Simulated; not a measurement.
# Calculated ¹⁷O NMR of the central transition for SiO₂ at a changed volume

Cell: a COD entry, relaxed with PBE at fixed cell and then changed (volume scaled by 1.04, ions relaxed).

Space group P3_121 (No. 152); a = 4.8378, c = 5.3744 Å, γ = 120.00°.

```csv
site,Wyckoff,site symmetry,x,y,z
Si,3b,.2.,0.4601,0.0000,0.8333
O,6c,1,0.4070,0.2838,0.7275
```

One atom of each set is listed.

Method: Kohn–Sham DFT, PBE, plane waves and PAW, scalar-relativistic, 420 eV cutoff, Γ-centred 7×7×6 k-points, Fermi–Dirac smearing 0.02 eV.

¹⁷O has I = 5/2 and Q = -25.58 mb (Pyykkö 2018); at 21.1 T its Larmor frequency is ν₀ = 121.8 MHz. Only the quadrupole interaction is simulated: positions count from each site's isotropic chemical shift, and J coupling is left out, as are shift anisotropy and dipolar coupling, which fast spinning averages.

(1) What does the ¹⁷O spectrum (fast magic-angle spinning) show for each site?

Results:

(1) 

```json
{"site": "O", "first shell": "2 Si at 1.62–1.63 Å, angle 138°", "C_Q (MHz)": "-5.60", "η": "0.29", "P_Q (MHz)": "5.68", "δ_QIS (ppm)": "-13.0", "breadth (kHz)": "3.63"}
```

δ_QIS = −(ν_Q²/30ν₀²)[I(I+1) − 3/4](1 + η²/3) × 10⁶ ppm with ν_Q = 3|C_Q|/[2I(2I−1)]; it falls as 1/B₀² in ppm, and the breadth as 1/B₀ in kHz.

At O V_zz runs parallel to the line that joins its two neighbours (within 1°).

Cost: the run behind this (9 atoms in its input) took 8.5 s (wall time) on 4 threads of Intel Xeon Platinum 8488C (Sapphire Rapids), with a peak memory of 0.53 GiB. Launch command: `dft run input.yaml --threads 4 --pin off --max-ram 8192MiB --backend cpu --events-out ev --progress --plain --runs-dir out`. The host was shared with other jobs. The program was a development build.
